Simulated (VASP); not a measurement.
# PbO: A machine-learned force field beside DFT: cell, elastic constants, vibrations

PbO, P4/nmm (no. 129), 4 atoms in the cell. PBE with D3(BJ), machine-learned force field beside DFT: cell, elastic constants, modes; PAW potentials Pb, O (PBE set).

Atoms in the training cell: 72; Temperature the field is meant for (K): 300.

## Input

INCAR.step1:
```
PREC     = Accurate       # precision mode
ENCUT    = 520            # plane-wave cutoff, eV
EDIFF    = 1E-7           # SCF threshold, eV
ISMEAR   = 0              # smearing method
SIGMA    = 0.05           # smearing width, eV
ALGO     = Normal         # electronic algorithm
LREAL    = F              # projectors in reciprocal space
LASPH    = T              # aspherical terms in the spheres
NELM     = 80             # most SCF steps
NELMIN   = 4            
LWAVE    = F              # write WAVECAR
LCHARG   = F              # write CHGCAR
GGA      = PE             # functional
IVDW     = 12             # dispersion correction
IBRION   = 2              # ionic algorithm
ISIF     = 3              # what is computed and relaxed
NSW      = 80             # ionic steps
EDIFFG   = -0.002         # ionic threshold
KPAR     = 8             
```

INCAR.step2, as INCAR.step1 but for:
```
- EDIFF = 1E-7
- IBRION = 2
- NSW = 80
- EDIFFG = -0.002
+ EDIFF = 1E-8
+ IBRION = 6
+ NFREE = 2
+ POTIM = 0.015
+ NSW = 1
```

INCAR.step3:
```
ML_LMLFF = T            
ML_MODE  = run          
LWAVE    = F              # write WAVECAR
LCHARG   = F              # write CHGCAR
IBRION   = 2              # ionic algorithm
ISIF     = 3              # what is computed and relaxed
NSW      = 300            # ionic steps
EDIFFG   = -0.002         # ionic threshold
```

INCAR.step4, as INCAR.step3 but for:
```
- IBRION = 2
- NSW = 300
- EDIFFG = -0.002
+ IBRION = 6
+ NFREE = 2
+ POTIM = 0.015
+ NSW = 1
```

KPOINTS.step1:
```
k-points
0
Gamma
  6 6 5
```

KPOINTS.step3:
```
k-points
0
Gamma
  1 1 1
```

POSCAR.step1:
```
PbO
1.0
    3.9900000000      0.0000000000      0.0000000000
    0.0000000000      3.9900000000      0.0000000000
    0.0000000000      0.0000000000      5.0100000000
Pb O
2 2
Direct
    0.5000000000      0.0000000000      0.7600000000
    0.0000000000      0.5000000000      0.2400000000
    0.5000000000      0.5000000000      0.0000000000
    0.0000000000      0.0000000000      0.0000000000
```

Commands (each step's output is kept before the next begins):
```
cat potpaw_PBE.64/Pb/POTCAR potpaw_PBE.64/O/POTCAR > POTCAR
cp INCAR.step1 INCAR
cp KPOINTS.step1 KPOINTS
cp POSCAR.step1 POSCAR
mpirun -np 8 vasp_std > vasp.out
cp CONTCAR POSCAR
cp INCAR.step2 INCAR
mpirun -np 8 vasp_std > vasp.out
cp ../ML_FF.fit ML_FF
cp INCAR.step3 INCAR
cp KPOINTS.step3 KPOINTS
cp POSCAR.step1 POSCAR
mpirun -np 1 vasp_gam > vasp.out
cp CONTCAR POSCAR
cp INCAR.step4 INCAR
mpirun -np 1 vasp_gam > vasp.out
```

## Result

- Volume (Å³/atom), DFT: 20.093
- Volume (Å³/atom), force field: 19.832
- Bulk modulus (GPa), DFT: 31
- Bulk modulus (GPa), force field: 33
- Shear modulus (GPa), DFT: 13
- Shear modulus (GPa), force field: 16
- Volume error (%): -1.30
- Frequency error, modes paired by rank (cm⁻¹): 2.7

Elastic constants (GPa):

|  | DFT | Force field |
|---|---|---|
| C11 | 69.4 | 73.9 |
| C12 | 68.2 | 69.2 |
| C13 | 17.2 | 17.9 |
| C22 | 69.4 | 73.9 |
| C23 | 17.2 | 17.9 |
| C33 | 22.8 | 23.5 |
| C44 | 17.7 | 20.6 |
| C55 | 17.7 | 20.6 |
| C66 | 58.6 | 59.8 |

Modes of this cell (cm⁻¹):

| Mode | DFT | Force field |
|---|---|---|
| 1 | -0.1 | -0.0 |
| 2 | -0.1 | -0.0 |
| 3 | -0.1 | -0.0 |
| 4 | 85.2 | 85.3 |
| 5 | 85.2 | 85.3 |
| 6 | 147.9 | 147.8 |
| 7 | 273.9 | 274.6 |
| 8 | 273.9 | 274.6 |
| 9 | 348.1 | 351.4 |
| 10 | 392.6 | 384.4 |
| 11 | 415.9 | 413.6 |
| 12 | 415.9 | 413.6 |

ML_LOGFILE:
```
ML_LOGFILE 0.2.5

* MEMORY INFORMATION ********************

Estimated memory consumption for ML force field generation (MB):

Persistent allocations for force field  :     42.4
|
|-- CMAT for basis  :      6.3
|-- SINV for basis  :      6.3
|-- FMAT for basis  :      0.0
|-- DESC for basis  :      8.1
|-- DESC product matrix  :      3.1

Persistent allocations for ab initio data     :      0.0
|
|-- Ab initio data  :      0.0
|-- Ab initio data (new)  :      0.0

Temporary allocations for sparsification  :      0.0
|
|-- SVD matrices  :      0.0

Other temporary allocations  :      2.6
|
|-- Descriptors  :      0.0
|-- Regression  :      0.0
|-- Prediction  :      2.6

Total memory consumption  :     45.0

********************

* MACHINE LEARNING SETTINGS ********************

General settings
------------------------------------------------------------
Machine learning operation mode in strings (supertag)  :           run (I) ML_MODE
Machine learning operation mode  :             2     ML_ISTART
Machine learning force field type  :        kernel     ML_TYPE
Controls the verbosity of the output at each MD step when machine learning is used  :             0     ML_OUTPUT_MODE
[... 200 lines left out ...]

Program part                                         system clock (sec)       cpu time (sec)
---------------------------------------------------|--------------------|-------------------
Setup (file I/O, parameters,...)                   |              0.136 |              0.136
Descriptor and design matrix                       |              0.000 |              0.000
Sparsification of configurations                   |              0.018 |              0.018
Regression                                         |              0.000 |              0.000
Prediction                                         |              0.024 |              0.024
---------------------------------------------------|--------------------|-------------------
TOTAL                                              |              0.178 |              0.178

********************
```

ML_LOGFILE.step3:
```
ML_LOGFILE 0.2.5

* MEMORY INFORMATION ********************

Estimated memory consumption for ML force field generation (MB):

Persistent allocations for force field  :     42.4
|
|-- CMAT for basis  :      6.3
|-- SINV for basis  :      6.3
|-- FMAT for basis  :      0.0
|-- DESC for basis  :      8.1
|-- DESC product matrix  :      3.1

Persistent allocations for ab initio data     :      0.0
|
|-- Ab initio data  :      0.0
|-- Ab initio data (new)  :      0.0

Temporary allocations for sparsification  :      0.0
|
|-- SVD matrices  :      0.0

Other temporary allocations  :      2.6
|
|-- Descriptors  :      0.0
|-- Regression  :      0.0
|-- Prediction  :      2.6

Total memory consumption  :     45.0

********************

* MACHINE LEARNING SETTINGS ********************

General settings
------------------------------------------------------------
Machine learning operation mode in strings (supertag)  :           run (I) ML_MODE
Machine learning operation mode  :             2     ML_ISTART
Machine learning force field type  :        kernel     ML_TYPE
Controls the verbosity of the output at each MD step when machine learning is used  :             0     ML_OUTPUT_MODE
[... 200 lines left out ...]

Program part                                         system clock (sec)       cpu time (sec)
---------------------------------------------------|--------------------|-------------------
Setup (file I/O, parameters,...)                   |              0.135 |              0.135
Descriptor and design matrix                       |              0.000 |              0.000
Sparsification of configurations                   |              0.018 |              0.018
Regression                                         |              0.000 |              0.000
Prediction                                         |              0.008 |              0.008
---------------------------------------------------|--------------------|-------------------
TOTAL                                              |              0.162 |              0.161

********************
```

VASP 6.6.1 took 129 s on 8 cores (AMD EPYC 9R45 (Zen 5)), a shared host.
